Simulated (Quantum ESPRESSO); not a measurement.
NbW:

```
CELL_PARAMETERS angstrom
0.00000 2.67328 2.67328
2.67328 0.00000 2.67328
2.67328 2.67328 0.00000
ATOMIC_POSITIONS crystal
Nb 0.00000 0.00000 0.00000
W 0.50000 0.50000 0.50000
```

The cell was built by a generator and needn't be a form met in nature.

- Program: Quantum ESPRESSO 7.5
- Task: single point
- Functional: PBE
- Potentials or basis: SSSP 1.3 efficiency PBE
- Cutoff: 748 eV
- Density cutoff: 5987 eV
- k mesh: 9 × 9 × 9
- Occupations: fermi-dirac, width 0.05 eV
- Spin: no spin polarisation

On this cell: pressure 1.2 GPa; largest force zero by symmetry; band gap on the k mesh none (metal or under the smearing width).

The same run follows on a disturbed copy (atoms moved at random, drawn with an rms of 0.05 Å):

```
Nb W
1.0
     0.00000    2.67328    2.67328
     2.67328    0.00000    2.67328
     2.67328    2.67328    0.00000
Nb W
1 1
Direct
  0.98900 0.00112 0.01372
  0.49123 0.49590 0.50149
```

Task: What does the disturbed cell give?

Result: The energy (extrapolated to zero smearing) moves by +11.2 meV/atom; pressure 1.4 GPa; largest force 0.815 eV/Å; band gap on the k mesh none (metal or under the smearing width).

Forces on the atoms (eV/Å):
```
Nb  -0.699 -0.401 -0.120
W    0.699  0.401  0.120
```

Stress tensor (GPa, compression positive):
```
 1.65 -0.05 -0.02
-0.05  1.36 -0.01
-0.02 -0.01  1.23
```

Timing: of two timed runs behind this (PBE single point; inputs of 2 atoms), the shorter needed 47 s of wall time and the longer 4.8 min, on one thread of Arm Neoverse V1. Launch command of the longer: `OMP_NUM_THREADS=1 pw.x -in pw.in > pw.out`. The hosts were shared with other jobs, which can slow a run.
